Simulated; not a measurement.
Level of theory: DFT PBE, scalar-relativistic, plane waves, PAW. All cells share a 420 eV cutoff and Γ-centred k meshes spaced about 0.3 Å⁻¹ or finer (0.25 for metals, 2π included). No spin polarisation.

Relaxed forms of ZnCd3Se3S:

Cell 1.

```cif
data_structure
_symmetry_space_group_name_H-M 'R3m:H'
_symmetry_Int_Tables_number 160
_cell_length_a 8.5113
_cell_length_b 8.5113
_cell_length_c 10.3759
_cell_angle_alpha 90.000
_cell_angle_beta 90.000
_cell_angle_gamma 120.000
_cell_volume 650.95
loop_
_atom_site_label
_atom_site_type_symbol
_atom_site_symmetry_multiplicity
_atom_site_Wyckoff_symbol
_atom_site_fract_x
_atom_site_fract_y
_atom_site_fract_z
_atom_site_occupancy
Zn1 Zn 3 a 0.00000 0.00000 0.99192 1
Cd1 Cd 9 b 0.83681 0.16319 0.66965 1
Se1 Se 9 b 0.82502 0.17498 0.41247 1
S1 S 3 a 0.00000 0.00000 0.76173 1
```

Cell 2.

```cif
data_structure
_symmetry_space_group_name_H-M 'R3m:H'
_symmetry_Int_Tables_number 160
_cell_length_a 8.8297
_cell_length_b 8.8297
_cell_length_c 11.1314
_cell_angle_alpha 90.000
_cell_angle_beta 90.000
_cell_angle_gamma 120.000
_cell_volume 751.57
loop_
_atom_site_label
_atom_site_type_symbol
_atom_site_symmetry_multiplicity
_atom_site_Wyckoff_symbol
_atom_site_fract_x
_atom_site_fract_y
_atom_site_fract_z
_atom_site_occupancy
Zn1 Zn 3 a 0.33333 0.66667 0.66528 1
Cd1 Cd 9 b 0.66480 0.83240 0.83623 1
Se1 Se 9 b 0.50700 0.01400 0.25927 1
S1 S 3 a 0.33333 0.66667 0.88155 1
```

Cell 3.

```cif
data_structure
_symmetry_space_group_name_H-M 'P3m1'
_symmetry_Int_Tables_number 156
_cell_length_a 4.2378
_cell_length_b 4.2378
_cell_length_c 14.0232
_cell_angle_alpha 90.000
_cell_angle_beta 90.000
_cell_angle_gamma 120.000
_cell_volume 218.11
loop_
_atom_site_label
_atom_site_type_symbol
_atom_site_symmetry_multiplicity
_atom_site_Wyckoff_symbol
_atom_site_fract_x
_atom_site_fract_y
_atom_site_fract_z
_atom_site_occupancy
Zn1 Zn 1 a 0.00000 0.00000 0.99372 1
Cd1 Cd 1 c 0.66667 0.33333 0.50380 1
Cd2 Cd 1 b 0.33333 0.66667 0.76619 1
Cd3 Cd 1 b 0.33333 0.66667 0.24163 1
Se1 Se 1 c 0.66667 0.33333 0.69384 1
Se2 Se 1 a 0.00000 0.00000 0.17036 1
Se3 Se 1 b 0.33333 0.66667 0.43157 1
S1 S 1 b 0.33333 0.66667 0.94889 1
```

Their energies and Kohn–Sham gaps, in order of energy:

```tsv
row	ΔE (meV/atom)	gap on mesh (eV)
a	0	0.70
b	29	0.51
c	111	1.00
```

Question: Which row belongs to which cell?

Answer: Row a is cell 1, row b is cell 3, row c is cell 2. Counting S or Se atoms around Cd and Zn (for each partner element, those within 1.25 times its shortest distance or 1.15 times the sum of covalent radii, where it is the nearest in units of that sum or under 1.3): cell 1 (R3m, 27.1 Å³/atom) has Zn 4, Cd 4; cell 2 (R3m, 31.3 Å³/atom) has Zn 4, Cd 4; cell 3 (P3m1, 27.3 Å³/atom) has Zn 4, Cd 4.

Gaps are read on each cell's k mesh and can be smaller between its points; Kohn–Sham gaps at this level usually fall short of measured ones. With atoms moved at random, cell 1 and cell 3 came back. Cell 2 had no clear such test and can be a saddle point.

Run times: 3 of the runs behind this (PBE cell relaxation; inputs of 8 atoms) took 4.1 to 7.3 min of wall time each, on one thread of Intel Xeon Platinum 8259CL (Skylake/Cascade Lake). Launch command: `dft run input.yaml --threads 1 --pin off --max-ram 2560MiB --backend cpu --events-out ev --progress --plain --runs-dir out`. The hosts were shared, and the program was a development build.
